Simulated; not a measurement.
# Structures of InCl3: which is lowest?

Plane-wave DFT with scalar-relativistic PAW potentials, cutoff 420 eV, Γ-centred meshes chosen by cell and gap, Gaussian smearing with energies taken to zero width. Every cell was relaxed (cell and atoms) in a run of its own, within the symmetry of its start. Functional: PBE.

Relaxed structures (starts from databases or built by putting these elements on another compound's sites):
A. Pm-3m, 4 atoms in the computed cell, a = 4.485 Å; sites (symmetry × multiplicity) In m-3m × 1, Cl 4/mm.m × 3; start: built
B. P6/mmm, 4 atoms in the computed cell, a = 4.986 Å, c = 5.051 Å; sites (symmetry × multiplicity) In 6/mmm × 1, Cl -6m2 × 2 + 6/mmm × 1; start: built

**Question.** Rank them by energy. Could pressure change the order?

**Answer.**
| structure | group | E − E(lowest) (meV/atom) | V (Å³/atom) | gap on mesh (eV) |
| --- | --- | --- | --- | --- |
| B | P6/mmm | 0.0 | 27.18 | 0.00 |
| A | Pm-3m | 554 | 22.55 | 0.00 |

B is lowest, 554 meV/atom under A. A is denser by 4.63 Å³/atom, so pressure favours it: ΔE/ΔV, with ΔE in eV and 1 eV/Å³ = 160.2 GPa, gives about 19 GPa for equal enthalpy if both cells were rigid; at such pressures compression changes ΔV much, so this is a scale only. Other structures may lie lower than all of these, and vibrations aren't counted.

Cost: of two timed runs behind this (PBE cell relaxation; inputs of 4 atoms), the shorter took 15 s of wall time and the longer 20 s, on one thread of Arm Neoverse V1 or Intel Xeon 6975P-C (Granite Rapids). Launch command: `dft run input.yaml --threads 1 --pin off --max-ram 2560MiB --backend cpu --events-out ev --progress --plain --runs-dir out`. The hosts were shared, so the times are rough. The program was a development build.
